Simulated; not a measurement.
Level of theory: DFT PBE, scalar-relativistic, plane waves, PAW. All cells share a 420 eV cutoff and Γ-centred k meshes spaced at most about 0.3 Å⁻¹ (about 0.25 or finer for metals, 2π included). Collinear spin in cells that started with moments and kept them past the coarse steps, no spin elsewhere.

These are static total energies at zero pressure.

Two relaxed structures of PtF₂:

1. (site moments Pt 1.2 (×2); F 0.4 (×4) μB)

```yaml
crystal:
  lattice:
    - [0.00000, 3.26852, 3.26852]
    - [3.26852, 0.00000, 3.26852]
    - [3.26852, 3.26852, 0.00000]
  atoms:
    - { symbol: Pt, position: [0.00000, 0.00000, 0.00000] }
    - { symbol: Pt, position: [0.25000, 0.25000, 0.25000] }
    - { symbol: F, position: [0.62500, 0.62500, 0.62500] }
    - { symbol: F, position: [0.62500, 0.62500, 0.12500] }
    - { symbol: F, position: [0.62500, 0.12500, 0.62500] }
    - { symbol: F, position: [0.12500, 0.62500, 0.62500] }
```

2. (no spin)

```yaml
crystal:
  lattice:
    - [0.00000, 3.90677, 3.90677]
    - [3.90677, 0.00000, 3.90677]
    - [3.90677, 3.90677, 0.00000]
  atoms:
    - { symbol: Pt, position: [0.25000, 0.25000, 0.25000] }
    - { symbol: Pt, position: [0.50000, 0.50000, 0.50000] }
    - { symbol: F, position: [0.67912, 0.10696, 0.10696] }
    - { symbol: F, position: [0.10696, 0.67912, 0.10696] }
    - { symbol: F, position: [0.10696, 0.10696, 0.67912] }
    - { symbol: F, position: [0.10696, 0.10696, 0.10696] }
```

Question: Which is lower in energy, and by how much?

Answer: Cell 2 is lower, by 175 meV/atom. Cell 1 has space group Fd-3m (No. 227), 11.6 Å³/atom and no gap on its mesh; cell 2 has space group F-43m (No. 216), 19.9 Å³/atom and a gap of 0.06 eV. Counting F atoms around Pt (those within 1.25 times the shortest such distance or 1.15 times the sum of covalent radii; the shortest distance is added where it is long for a bond; a slash parts the counts of unlike sites), cell 1 has Pt 12 from 2.7 Å and cell 2 has Pt 4/12 from 3.3 Å. Their magnetic states differ too. The lower one is the more open, so pressure narrows the difference. Even the lower one lies +0.21 eV/atom against the reference forms of the elements (uncorrected), so neither is stable at this level. In cell 1, Pt is surrounded by 12 F at 2.71 Å and 4 Pt at 2.83 Å; around F lie 6 F at 2.31 Å and 6 Pt at 2.71 Å (long contacts). In cell 2, around Pt on its first site lie 4 F at 1.94 Å and 4 Pt at 3.38 Å; Pt on its second site is surrounded by 12 F at 3.29 Å and 4 Pt at 3.38 Å; F is surrounded by 1 Pt at 1.94 Å, 3 F at 2.36 Å, 3 F at 3.16 Å and 3 Pt at 3.29 Å. Both come from invented guesses. A third cell relaxed alike, in P4_2/mnm, lies 0.82 eV/atom below the lower of the two.

These runs have no spin–orbit coupling, which can matter for Pt. Another magnetic order may lie lower. Cells relaxed within their symmetry can be saddle points.

Run times: 3 of the runs behind this (PBE cell relaxation; inputs of 6 atoms) needed 72 s to 2.3 min of wall time each, on one thread of Arm Neoverse V1. Launch command: `dft run input.yaml --threads 1 --pin off --max-ram 2560MiB --backend cpu --events-out ev --progress --plain --runs-dir out`. The hosts were shared, so the times are rough. The program was a development build.
